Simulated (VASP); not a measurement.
# GeSe in VASP: further runs

The runs below take GeSe through single point, with PBE+D3(BJ), PBE.

All numbers are computed with VASP 6.6.1; they aren't measurements. Logs are shortened: lines on timing, memory, paths and dates and some standing lists are left out, and cuts for length are marked.

### 1 Starting point

The cell holds a slab with vacuum, 12 atoms: a = 3.830 Å, b = 4.380 Å, c = 27.574 Å, α = 90.00°, β = 90.00°, γ = 90.00°.

The cell was built by a generator and needn't be a form met in nature.

### 2 Single point, PBE+D3(BJ)

Input file INCAR:

```
PREC     = Accurate       # precision mode
ENCUT    = 520            # plane-wave cutoff, eV
EDIFF    = 1E-7           # SCF threshold, eV
ISMEAR   = 0              # smearing method
SIGMA    = 0.02           # smearing width, eV
LREAL    = F              # projectors in reciprocal space
LASPH    = T              # aspherical terms in the spheres
NELM     = 100            # most SCF steps
ALGO     = Fast           # electronic algorithm
ISIF     = 2              # what is computed and relaxed
LWAVE    = F              # write WAVECAR
LCHARG   = F              # write CHGCAR
GGA      = PE             # functional
IVDW     = 12             # dispersion correction
NBANDS   = 72             # bands
```

Input file KPOINTS:

```
regular mesh
0
Gamma
  8 8 1
```

Input file POSCAR:

```
GeSe
1.0
    3.8300000000      0.0000000000      0.0000000000
    0.0000000000      4.3800000000      0.0000000000
    0.0000000000      0.0000000000     27.5738200000
Ge Se
6 6
Direct
    0.7500000000      0.8978748115      0.2517686046
    0.2500000000      0.3934190065      0.3477273618
    0.7500000000      0.6101511090      0.4494830810
    0.2500000000      0.1101511090      0.5505169190
    0.7500000000      0.8934190065      0.6522726382
    0.2500000000      0.3978748115      0.7482313954
    0.2500000000      0.4969233123      0.2553903696
    0.7500000000     -0.0053703167      0.3427241353
    0.2500000000      1.0040020774      0.4582393117
    0.7500000000      0.5040020774      0.5417606883
    0.2500000000      0.4946296833      0.6572758647
    0.7500000000     -0.0030766877      0.7446096304
```

Potentials or basis: VASP PAW PBE potentials, release 64 (Ge_d, Se).

Launch:

```bash
$ cat potpaw_PBE.64/Ge_d/POTCAR potpaw_PBE.64/Se/POTCAR > POTCAR
$ mpirun -np 1 vasp_std > vasp.out
```

OUTCAR:

```text
PREC = Accurate
   ENCUT = 520
   EDIFF = 1E-7
   ISMEAR = 0
   LREAL = F
   LASPH = T
   NELM = 100
   ISIF = 2
   GGA = PE
   IVDW = 12
 IVDW          = 12

 ion  position               nearest neighbor table
   1  0.750  0.898  0.252-   8 2.54   7 2.60   7 2.60
   2  0.250  0.393  0.348-   7 2.59   8 2.60   8 2.60
   3  0.750  0.610  0.449-  10 2.59   9 2.59   9 2.59
   4  0.250  0.110  0.551-   9 2.59  10 2.59  10 2.59
   5  0.750  0.893  0.652-  12 2.59  11 2.60  11 2.60
   6  0.250  0.398  0.748-  11 2.54  12 2.60  12 2.60
   7  0.250  0.497  0.255-   2 2.59   1 2.60   1 2.60
   8  0.750  0.995  0.343-   1 2.54   2 2.60   2 2.60
   9  0.250  0.004  0.458-   4 2.59   3 2.59   3 2.59
  10  0.750  0.504  0.542-   3 2.59   4 2.59   4 2.59
  11  0.250  0.495  0.657-   6 2.54   5 2.60   5 2.60
  12  0.750  0.997  0.745-   5 2.59   6 2.60   6 2.60

  LATTYP: Found a simple orthorhombic cell.
 ALAT       =     3.8300000000
 B/A-ratio  =     1.1436031332
 C/A-ratio  =     7.1994308094

  Lattice vectors:

 A1 = (   3.8300000000,   0.0000000000,   0.0000000000)
 A2 = (   0.0000000000,   4.3800000000,   0.0000000000)
 A3 = (   0.0000000000,   0.0000000000,  27.5738200000)

Analysis of symmetry for initial positions (statically):
=====================================================================
 Subroutine PRICEL returns:
 Original cell was already a primitive cell.

 Routine SETGRP: Setting up the symmetry group for a
 simple orthorhombic supercell.

 Subroutine GETGRP returns: Found  4 space group operations
 (whereof  1 operations were pure point group operations)
 out of a pool of  8 trial point group operations.

The static configuration has the point symmetry C_1 .
 The point group associated with its full space group is C_2v.

Analysis of symmetry for dynamics (positions and initial velocities):
=====================================================================
 Subroutine PRICEL returns:
 Original cell was already a primitive cell.

 Routine SETGRP: Setting up the symmetry group for a
 simple orthorhombic supercell.

 Subroutine GETGRP returns: Found  4 space group operations
 (whereof  1 operations were pure point group operations)
 out of a pool of  8 trial point group operations.

The dynamic configuration has the point symmetry C_1 .
 The point group associated with its full space group is C_2v.

 Subroutine INISYM returns: Found  4 space group operations
 (whereof  1 operations are pure point group operations),
 and found     1 'primitive' translations

----------------------------------------------------------------------------------------

                                     Primitive cell

  volume of cell :     462.5619

  direct lattice vectors                    reciprocal lattice vectors
     3.830000000  0.000000000  0.000000000     0.261096606  0.000000000  0.000000000
     0.000000000  4.380000000  0.000000000     0.000000000  0.228310502  0.000000000
     0.000000000  0.000000000 27.573820000     0.000000000  0.000000000  0.036266284

  length of vectors
     3.830000000  4.380000000 27.573820000     0.261096606  0.228310502  0.036266284

  position of ions in fractional coordinates (direct lattice)
     0.750000000  0.897874812  0.251768605
     0.250000000  0.393419006  0.347727362
     0.750000000  0.610151109  0.449483081
     0.250000000  0.110151109  0.550516919
     0.750000000  0.893419006  0.652272638
     0.250000000  0.397874812  0.748231395
     0.250000000  0.496923312  0.255390370
     0.750000000  0.994629683  0.342724135
     0.250000000  0.004002077  0.458239312
     0.750000000  0.504002077  0.541760688
     0.250000000  0.494629683  0.657275865
     0.750000000  0.996923312  0.744609630

  ion indices of the primitive-cell ions
   primitive index   ion index
                 1           1
                 2           2
                 3           3
                 4           4
                 5           5
                 6           6
                 7           7
                 8           8
                 9           9
                10          10
                11          11
                12          12

----------------------------------------------------------------------------------------

 KPOINTS: regular mesh

Automatic generation of k-mesh.
 Grid dimensions read from file:
 generate k-points for:    8    8    1

 Generating k-lattice:

  Cartesian coordinates                     Fractional coordinates (reciprocal lattice)
     0.032637076  0.000000000  0.000000000     0.125000000  0.000000000  0.000000000
     0.000000000  0.028538813  0.000000000     0.000000000  0.125000000  0.000000000
     0.000000000  0.000000000  0.036266284     0.000000000  0.000000000  1.000000000

  Length of vectors
     0.032637076  0.028538813  0.036266284

  Shift w.r.t. Gamma in fractional coordinates (k-lattice)
     0.000000000  0.000000000  0.000000000

 Subroutine IBZKPT returns following result:
 ===========================================

 Found     25 irreducible k-points:

 Following reciprocal coordinates:
            Coordinates               Weight
  0.000000  0.000000  0.000000      1.000000
  0.125000  0.000000  0.000000      2.000000
  0.250000  0.000000  0.000000      2.000000
  0.375000  0.000000  0.000000      2.000000
  0.500000  0.000000  0.000000      1.000000
  0.000000  0.125000  0.000000      2.000000
[... 16 lines left out ...]
  0.250000  0.500000  0.000000      2.000000
  0.375000  0.500000  0.000000      2.000000
   k-points           NKPTS =     25   k-points in BZ     NKDIM =     25   number of bands    NBANDS=     72
   number of dos      NEDOS =    301   number of ions     NIONS =     12
   total plane-waves  NPLWV = 211680
   dimension x,y,z NGX =    28 NGY =   36 NGZ =  210
   dimension x,y,z NGXF=    56 NGYF=   72 NGZF=  420
   ions per type =               6   6
   NGX,Y,Z   is equivalent  to a cutoff of  12.15, 13.66, 12.66 a.u.
   NGXF,Y,Z  is equivalent  to a cutoff of  24.31, 27.33, 25.32 a.u.
 SYSTEM =  unknown system
   PREC   = accura    normal or accurate (medium, high low for compatibility)
   ISTART =      0    job   : 0-new  1-cont  2-samecut
   ICHARG =      2    charge: 1-file 2-atom 10-const
   ISPIN  =      1    spin polarized calculation?
   LNONCOLLINEAR =      F non collinear calculations
   LSORBIT =      F    spin-orbit coupling
   LASPH  =      T    aspherical Exc in radial PAW
   ENCUT  =  520.0 eV  38.22 Ry    6.18 a.u.   7.12  8.14 51.27*2*pi/ulx,y,z
   NELM   =    100;   NELMIN=  2; NELMDL= -5     # of ELM steps
   EDIFF  = 0.1E-06   stopping-criterion for ELM
   LREAL  =      F    real-space projection
   EDIFFG = 0.1E-05   stopping-criterion for IOM
   NSW    =      0    number of steps for IOM
   IBRION =     -1    ionic relax: 0-MD 1-quasi-New 2-CG
   NFREE  =      0    steps in history (QN), initial steepest desc. (CG)
   ISIF   =      2    stress and relaxation
   ISYM   =      2    0-nonsym 1-usesym 2-fastsym
   POTIM  = 0.5000    time-step for ionic-motion
   TEBEG  =    0.0;   TEEND  =   0.0 temperature during run
   PSTRESS=    0.0 pullay stress
   NELECT =     120.0000    total number of electrons
   NUPDOWN=      -1.0000    fix difference up-down
   EMIN   =  10.00;   EMAX   =-10.00  energy-range for DOS
   EFERMI =   0.00;   METHOD = LEGACY
   ISMEAR =     0;   SIGMA  =   0.02  broadening in eV -4-tet -1-fermi 0-gaus
   EFERMI_NEDOS =   21; number of points for ismear=-14 and -15
   IALGO  =     68    algorithm
   IMIX   =      4    mixing-type and parameters
     AMIX     =   0.40;   BMIX     =  1.00
     AMIX_MAG =   1.60;   BMIX_MAG =  1.00
  volume/ion in A,a.u.               =      38.55       260.13
  Fermi-wavevector in a.u.,A,eV,Ry     =   1.044108  1.973077 14.832540  1.090161
  Thomas-Fermi vector in A             =   2.178846
   LORBIT       =      0    0 simple, 1 ext, 2 COOP (PROOUT), +10 PAW based schemes
   GGA     = PE    functional components
   LHFCALC =     F    Hartree Fock is set to
   AEXX    =    0.0000 exact exchange contribution
   IVDW    =    12    specifies the selected vdW correction
   LEPSILON=     F    determine dielectric tensor
   LRPA    =     F    only Hartree local field effects (RPA)
 non-spin polarized calculation
 RMM-DIIS sequential band-by-band and
 Gauss-broadening in eV      SIGMA  =   0.02
  energy-cutoff  :      520.00
  volume of cell :      462.56
 maximum number of plane-waves:     12502
   NGX = 15   NGY = 17   NGZ =103

 number of electron     120.0000013 magnetization

 Free energy of the ion-electron system (eV)
  ---------------------------------------------------
  ext. energy  EPLUGINS =         0.00000000
  ---------------------------------------------------
  free energy    TOTEN  =       -50.61183706 eV

  energy without entropy =      -50.61183706  energy(sigma->0) =      -50.61183706

 E-fermi :   1.0119     XC(G=0):  -6.3611

 val. band max:        0.8360530630   @ k =   0.0000   0.3750   0.0000
 cond. band min:       1.6366419657   @ k =   0.0000   0.0000   0.0000
 fundamental gap:      0.8005889027
 Fermi energy:         1.0119205984

 k-point     1 :       0.0000    0.0000    0.0000
  band No.  band energies     occupation
      1     -23.8400      2.00000
      2     -23.8400      2.00000
      3     -23.8388      2.00000
      4     -23.8388      2.00000
      5     -23.8134      2.00000
      6     -23.8111      2.00000
[... 64 lines left out ...]
     71       4.7801      0.00000
     72       5.0982      0.00000

 k-point     2 :       0.1250    0.0000    0.0000
  band No.  band energies     occupation
      1     -23.8400      2.00000
      2     -23.8400      2.00000
      3     -23.8384      2.00000
      4     -23.8384      2.00000
      5     -23.8126      2.00000
      6     -23.8107      2.00000
[... 64 lines left out ...]
     71       4.3463      0.00000
     72       4.5449      0.00000

 k-point     3 :       0.2500    0.0000    0.0000
  band No.  band energies     occupation
      1     -23.8415      2.00000
      2     -23.8415      2.00000
      3     -23.8360      2.00000
      4     -23.8360      2.00000
      5     -23.8118      2.00000
      6     -23.8115      2.00000
[... 1564 lines left out ...]
     71       5.0424      0.00000
     72       5.0470      0.00000

 k-point    24 :       0.3750    0.5000    0.0000
  band No.  band energies     occupation
      1     -23.8449      2.00000
      2     -23.8449      2.00000
      3     -23.8334      2.00000
      4     -23.8334      2.00000
      5     -23.8146      2.00000
      6     -23.8146      2.00000
[... 64 lines left out ...]
     71       5.5612      0.00000
     72       6.2195      0.00000

 [... further k-points ...]

------------------------ aborting loop because EDIFF is reached ----------------------------------------

 Edisp (eV)   -3.80069

 E8    (eV) :    -1.6648

  FORCE on cell =-STRESS in cart. coord.  units (eV):
  Direction    XX          YY          ZZ          XY          YZ          ZX
  --------------------------------------------------------------------------------------
  -------------------------------------------------------------------------------------
  Total       3.39491     2.03107     0.10851     0.00000     0.00000     0.00000
  in kB      11.75897     7.03502     0.37584     0.00000     0.00000     0.00000
  external pressure =        6.39 kB  Pullay stress =        0.00 kB

 VOLUME and BASIS-vectors are now :
 -----------------------------------------------------------------------------
  energy-cutoff  :      520.00
  volume of cell :      462.56
      direct lattice vectors                 reciprocal lattice vectors
     3.830000000  0.000000000  0.000000000     0.261096606  0.000000000  0.000000000
     0.000000000  4.380000000  0.000000000     0.000000000  0.228310502  0.000000000
     0.000000000  0.000000000 27.573820000     0.000000000  0.000000000  0.036266284

 POSITION                                       TOTAL-FORCE (eV/Angst)
 -----------------------------------------------------------------------------------
      2.87250      3.93269      6.94222         0.000000      0.012125     -0.016658
      0.95750      1.72318      9.58817        -0.000000      0.012852      0.015182
      2.87250      2.67246     12.39397         0.000000     -0.012857     -0.013348
      0.95750      0.48246     15.17985         0.000000     -0.012857      0.013348
      2.87250      3.91318     17.98565        -0.000000      0.012852     -0.015182
      0.95750      1.74269     20.63160         0.000000      0.012125      0.016658
      0.95750      2.17652      7.04209        -0.000000     -0.011105     -0.011820
      2.87250      4.35648      9.45021        -0.000000     -0.013416      0.013712
      0.95750      0.01753     12.63541        -0.000000      0.012402     -0.008860
      2.87250      2.20753     14.93841        -0.000000      0.012402      0.008860
      0.95750      2.16648     18.12361        -0.000000     -0.013416     -0.013712
      2.87250      4.36652     20.53173        -0.000000     -0.011105      0.011820
 -----------------------------------------------------------------------------------
    total drift:                                0.000000     -0.001009     -0.000005

  FREE ENERGIE OF THE ION-ELECTRON SYSTEM (eV)
  ---------------------------------------------------
  free  energy   TOTEN  =       -54.4125243339 eV

  energy  without entropy=      -54.4125243339  energy(sigma->0) =      -54.41252433
```

It took 12 min on 1 thread of AMD EPYC 9R45 (Zen 5), shared host; peak memory 0.83 GiB.

Results:

```yaml
Free_energy: -54.4125 eV
Largest_force: 0.021 eV/Å
Band_gap_on_the_k_mesh: 0.80 eV, indirect (least direct gap 1.04 eV)
Dispersion_energy_per_atom: -0.317 eV
```

Forces in eV/Å, atoms in the order of the input:
```
Ge   0.000  0.012 -0.017
Ge   0.000  0.013  0.015
Ge   0.000 -0.013 -0.013
Ge   0.000 -0.013  0.013
Ge   0.000  0.013 -0.015
Ge   0.000  0.012  0.017
Se   0.000 -0.011 -0.012
Se   0.000 -0.013  0.014
Se   0.000  0.012 -0.009
Se   0.000  0.012  0.009
Se   0.000 -0.013 -0.014
Se   0.000 -0.011  0.012
```

Levels at points of the mesh, in eV from the valence-band top:
| k point | band 57 | band 58 | band 59 | band 60 | band 61 | band 62 | band 63 | band 64 |
| --- | --- | --- | --- | --- | --- | --- | --- | --- |
| (0.00, 0.00, 0.00) | -1.54 | -0.81 | -0.54 | -0.29 | 0.80 | 1.72 | 2.51 | 2.55 |
| (0.50, 0.00, 0.00) | -1.42 | -1.42 | -1.18 | -1.18 | 1.12 | 1.12 | 1.19 | 1.19 |
| (0.00, 0.50, 0.00) | -0.49 | -0.49 | -0.34 | -0.34 | 1.29 | 1.29 | 1.67 | 1.67 |
| (0.50, 0.50, 0.00) | -1.73 | -1.73 | -1.60 | -1.60 | 2.66 | 2.66 | 2.73 | 2.73 |

### 3 Single point, PBE

Input file INCAR:

```
SYSTEM = GeSe
PREC = Accurate
ENCUT = 520
EDIFF = 1E-6
ISMEAR = 0
SIGMA = 0.01
LREAL = .False.
LASPH = .True.
NELM = 100
ALGO = Fast
ISIF = 2
LWAVE = .False.
LCHARG = .False.
LDIPOL = .True.
IDIPOL = 3
DIPOL = 0.5 0.5 0.500
GGA = PE
NBANDS = 72
```

Input file KPOINTS:

```
regular mesh
0
Gamma
  5 5 1
  0 0 0
```

POSCAR is that of step 2.

Potentials or basis: VASP PAW PBE potentials, release 64 (Ge_d, Se).

Launch:

```bash
$ cat potpaw_PBE.64/Ge_d/POTCAR potpaw_PBE.64/Se/POTCAR > POTCAR
$ mpirun -np 1 vasp_std > vasp.out
```

Wall time 4.2 min (1 thread of AMD EPYC 9R45 (Zen 5), shared host); peak memory 0.56 GiB.

Results (log left out):

```yaml
Free_energy: -50.6151 eV
Largest_force: 0.059 eV/Å
Band_gap_on_the_k_mesh: 0.80 eV, indirect (least direct gap 1.01 eV)
```

Forces on the atoms (eV/Å):
```
Ge   0.000 -0.002 -0.059
Ge   0.000  0.012 -0.025
Ge   0.000 -0.010  0.006
Ge   0.000 -0.010 -0.006
Ge   0.000  0.012  0.025
Ge   0.000 -0.002  0.059
Se   0.000 -0.007 -0.026
Se   0.000 -0.008  0.025
Se   0.000  0.015  0.029
Se   0.000  0.015 -0.029
Se   0.000 -0.008 -0.025
Se   0.000 -0.007  0.026
```

Levels at points of the mesh, in eV from the valence-band top:
| k point | band 56 | band 57 | band 58 | band 59 | band 60 | band 61 | band 62 | band 63 | band 64 | band 65 |
| --- | --- | --- | --- | --- | --- | --- | --- | --- | --- | --- |
| (0.00, 0.00, 0.00) | -1.73 | -1.54 | -0.81 | -0.54 | -0.29 | 0.80 | 1.72 | 2.51 | 2.55 | 2.69 |
